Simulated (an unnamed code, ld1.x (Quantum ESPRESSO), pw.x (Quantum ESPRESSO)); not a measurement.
**rubidium (Rb): does the PAW potential hold in the solid?**

```json
{"Element": "rubidium (Rb)", "Generator": "ld1.x (Quantum ESPRESSO) 7.5", "Type": "PAW", "Functional": "PBE", "Relativity": "scalar-relativistic", "Frozen core": "[Ar] 3d10", "Valence charge": "9", "Reference configuration": "4s2 4p6 5s1 5p0", "Partial waves": "4s (bound): rcut 1.90, rcutus 2.15 bohr; 5s (bound): rcut 1.90, rcutus 2.15 bohr; 4p (bound): rcut 2.35, rcutus 2.55 bohr; 5p (bound, empty): rcut 2.35, rcutus 2.55 bohr; 4d channel at -0.05 Ry: rcut 2.00, rcutus 2.75 bohr; 4d channel at 2.65 Ry: rcut 2.00, rcutus 2.75 bohr", "Local potential": "all-electron potential smoothed inside 2.05 bohr (lloc = -1)", "Core correction": "Bessel-smoothed model core, default radius (core density twice the valence density)", "Augmentation charge": "GAUSS, radius 2.10 bohr"}
```

Crystal test: bcc Rb in pw.x 7.5, no spin, 8³ k-points, Fermi–Dirac smearing 0.01 Ry, cutoffs 40/320 Ry. The lattice is a test structure that the element need not adopt, and mesh and smearing are coarse.

pw.x input:

```
&control
  calculation='scf', prefix='x', pseudo_dir='./', outdir='./tmp', tstress=.true., disk_io='none'
/
&system
  ibrav=0, nat=1, ntyp=1, ecutwfc=40, ecutrho=320, nbnd=12,
  occupations='smearing', smearing='fd', degauss=0.01
/
&electrons
  conv_thr=1e-09, mixing_beta=0.4, electron_maxstep=70
/
ATOMIC_SPECIES
Rb 1.0 Rb.UPF
CELL_PARAMETERS angstrom
  -2.84181503 2.84181503 2.84181503
  2.84181503 -2.84181503 2.84181503
  2.84181503 2.84181503 -2.84181503
ATOMIC_POSITIONS crystal
Rb 0.0000 0.0000 0.0000
K_POINTS automatic
8 8 8 0 0 0
```

```bash
pw.x < Rb.scf.in > Rb.scf.out
```

Problem. How does the run end?

Solution. Failed (cdiaghg: S matrix not positive definite). The atomic test gives a lowest overlap eigenvalue of -0.91 in the d channel. The ghost test of this file was not conclusive. Its overlap operator is not positive definite. The log shows:

```
Message from routine setup:
     using ibrav=0 with symmetry is DISCOURAGED, use correct ibrav instead
     lattice parameter (alat)  =       9.3015  a.u.
     unit-cell volume          =     619.5039 (a.u.)^3
     number of electrons       =         9.00
     number of Kohn-Sham states=           12
     kinetic-energy cutoff     =      40.0000  Ry
     charge density cutoff     =     320.0000  Ry
     scf convergence threshold =      1.0E-09
     Exchange-correlation= SLA  PW   PBX  PBC
     number of k points=    29  Fermi-Dirac smearing, width (Ry)=  0.0100
     iteration #  1     ecut=    40.00 Ry     beta= 0.40
     Error in routine cdiaghg (45):
     S matrix not positive definite
```
